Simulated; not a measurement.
## Cu₂S: one input, then a changed one

The structure comes from a relaxation in the same program, started in the fluorite type, and has space group Fm-3m. Whether it is a known phase or the ground state wasn't checked.

First run: DFT, PBE, PAW with the program's default frozen-core files, scalar-relativistic.

Command: `dft run input.yaml --threads 1 --pin off --max-ram 3072MiB --backend cpu --events-out ev --progress --plain --runs-dir out` The run took 26 s on 1 thread of Arm Neoverse V2 (shared host).

```yaml
crystal:
  lattice:
    - [0.0, 2.7884811815, 2.7884811815]
    - [2.7884811815, 0.0, 2.7884811815]
    - [2.7884811815, 2.7884811815, 0.0]
  atoms:
    - { symbol: S, position: [0.0, 0.0, 0.0] }
    - { symbol: Cu, position: [0.25, 0.25, 0.25] }
    - { symbol: Cu, position: [0.75, 0.75, 0.75] }
kpoints:
  mp_grid: { grid: [12, 12, 12] }
  band_path:
    path:
      - [0.0, 0.0, 0.0]
      - [0.5, 0.0, 0.5]
      - [0.625, 0.25, 0.625]
      - [0.375, 0.375, 0.75]
      - [0.0, 0.0, 0.0]
      - [0.5, 0.5, 0.5]
      - [0.5, 0.25, 0.75]
      - [0.5, 0.0, 0.5]
    npoints: 14
scf:
  occupations: { method: fermi_dirac, width: 0.03 }
hamiltonian:
  xc: pbe
  pseudopotentials: { kind: paw }
output:
  forces: true
  stress: true
  eigenvalues: true
  efg: { contact_densities: true }
  populations: true
  bader: true
  dos: { projected: true, de: 0.2, e_range: [-14, 8] }
  write_density: true
  write_potential: true
  elf: true
  volumetric_format: npy
```

Result: converged; pressure 0.03 GPa; no gap on the k mesh; 6 SCF iterations.

The input is then changed:

```diff
@@ -22,7 +22,7 @@
     npoints: 14
 scf:
-  occupations: { method: fermi_dirac, width: 0.03 }
+  occupations: { method: methfessel_paxton, width: 0.2 }
 hamiltonian:
-  xc: pbe
+  xc: pbesol
   pseudopotentials: { kind: paw }
 output:
@@ -32,9 +32,3 @@
   efg: { contact_densities: true }
   populations: true
-  bader: true
-  dos: { projected: true, de: 0.2, e_range: [-14, 8] }
-  write_density: true
-  write_potential: true
-  elf: true
-  volumetric_format: npy
```

Task: Predict the outcome of the changed run.

Result: It converged; pressure -5.89 GPa; no gap on the k mesh; 8 SCF iterations.

The results part of its log:

```
SCF 1 converged in 8 iterations: F = -14062.635766 eV  dr2 = 3.44e-8
  greatest PAW one-centre occupation: 1.000 electrons in one spin orbital (limit 2), on the Cu atom at site 2 (counted from 0), in its partial waves of l = 0
NSCF: frozen V_eff on 99 k-points
SCF converged after 8 iterations
Stability not checked: this state was not tested for a lower state beside it, because cold or Methfessel-Paxton smearing, or corrected tetrahedra, fill the levels in a way that the test cannot read (fill_not_monotonic; see scf.lower_state_search)
Free energy (F): -14062.635766 eV
Harris-Foulkes:  -14062.635766 eV  (|F-HF|=1.94e-8)
Internal energy: -14062.636750 eV  (E = F + TS)
E sigma→0 (E₀):  -14062.636012 eV
Entropy (-TS):   0.000985 eV (0.328 meV/atom)
Fermi energy:    12.653877 eV
Step filling:    the computed levels leave a gap of 0.0000 eV = 0.0 smearing widths at the electron count; against every level under it full and every level over it empty, smearing changes F+E_penalty+E_count by +0.283 meV and its σ→0 estimate by +0.036 meV
--- Per-component energies (eV) ---
  E_band       = -843.956612
  E_kinetic    = 708.318228
  E_local      = -9872.911583  (includes V_loc(G=0)·N_el)
  E_nonlocal   = 832.338645
  E_hartree    = 4369.988778
  E_xc         = -271.741015
  E_vxc        = -315.037649  (∫ρ·V_xc dr)
  E_paw        = -3854.650415  (= ΣΔE_a)
  E_vpaw       = -936.630040  (= ΣTr[D̂ρ^β])
  E_aug_tail   = 0.000516  (compensation charges beyond the density's cutoff)
  E_ewald      = -5974.454258
  E_core_change = 0.474354  (= ΣΔE_core)
  E_smearing   = 0.000985  (= −TS)
  E_closure    = 0.000000  (closes the sum)
  Σ components = -14062.635766   (vs F -14062.635766, Δ=0.00e0)
--- Forces (eV/Å), atoms counted from 1 ---
  atom   1  S     -0.00000000     0.00000000    -0.00000000
  atom   2  Cu     0.00000000     0.00000000     0.00000000
  atom   3  Cu     0.00000000     0.00000000     0.00000000
  max |Σ_I F_I| component: 9.25e-18 eV/Å
--- Stress (GPa, compression-positive) ---
       -5.891226      -0.000000      -0.000000
        0.000000      -5.891226      -0.000000
       -0.000000       0.000000      -5.891226
  P = ⅓ Tr σ = -5.8912 GPa (-58.912 kbar)
--- PAW observables at the nuclei: V_zz in 10²¹ V/m², potentials from the cell's mean, atoms counted from 1 ---
  atom   1  S  V_zz =    -0.000000   η = 0.0000   by run symmetry: forbidden
            electrostatic potential = -1635.791176 V   contact ρ = 19698.929837 e/Å³
  atom   2  Cu V_zz =    +0.000000   η = 0.0000   by run symmetry: forbidden
            electrostatic potential = -3757.962552 V   contact ρ = 147240.109914 e/Å³
  atom   3  Cu V_zz =    +0.000000   η = 0.0000   by run symmetry: forbidden
            electrostatic potential = -3757.962552 V   contact ρ = 147240.109914 e/Å³
--- Band table (eV; the first three rows and the last of 72) ---
  k-point 0: bands = ["-99.5026", "-99.4986", "-57.0646", "-57.0646", "-57.0646", "-57.0475", "-57.0475", "-57.0475", "-2.7019", "6.9561", "6.9561", "6.9561", "8.8951", "8.8951", "10.3412", "10.3412", "10.3412", "10.8009", "10.8009", "11.6166", "12.6382", "12.6382", "12.6382", "15.8908", "15.8908", "15.8908", "21.2526"]
  k-point 1: bands = ["-99.5025", "-99.4987", "-57.0644", "-57.0644", "-57.0644", "-57.0478", "-57.0478", "-57.0478", "-2.6519", "6.8080", "6.9703", "6.9703", "8.9185", "8.9185", "10.3013", "10.3172", "10.3172", "10.7507", "10.7507", "11.5552", "12.5673", "12.5673", "12.7032", "15.8225", "16.0749", "16.0749", "21.6616"]
  k-point 2: bands = ["-99.5023", "-99.4989", "-57.0636", "-57.0635", "-57.0635", "-57.0487", "-57.0486", "-57.0486", "-2.5098", "6.4261", "7.0094", "7.0094", "8.9892", "8.9892", "10.1910", "10.2442", "10.2442", "10.6132", "10.6132", "11.3001", "12.4171", "12.4171", "12.8745", "15.8887", "16.5091", "16.5091", "21.0444"]
  k-point 71: bands = ["-99.5005", "-99.5005", "-57.0675", "-57.0673", "-57.0562", "-57.0562", "-57.0451", "-57.0450", "-1.5216", "5.8100", "5.8100", "7.1408", "9.0729", "9.3215", "9.3215", "9.9116", "9.9116", "10.0841", "10.1683", "10.2485", "10.9834", "10.9834", "16.6100", "16.9967", "16.9967", "17.3212", "22.5101"]
--- Löwdin populations: 3 sites ---
  site symbol       q [e]
     0      S      6.7120
     1     Cu     18.4682
     2     Cu     18.4682
  spilling = 0.007988 (of n_electrons = 44.000000)
```
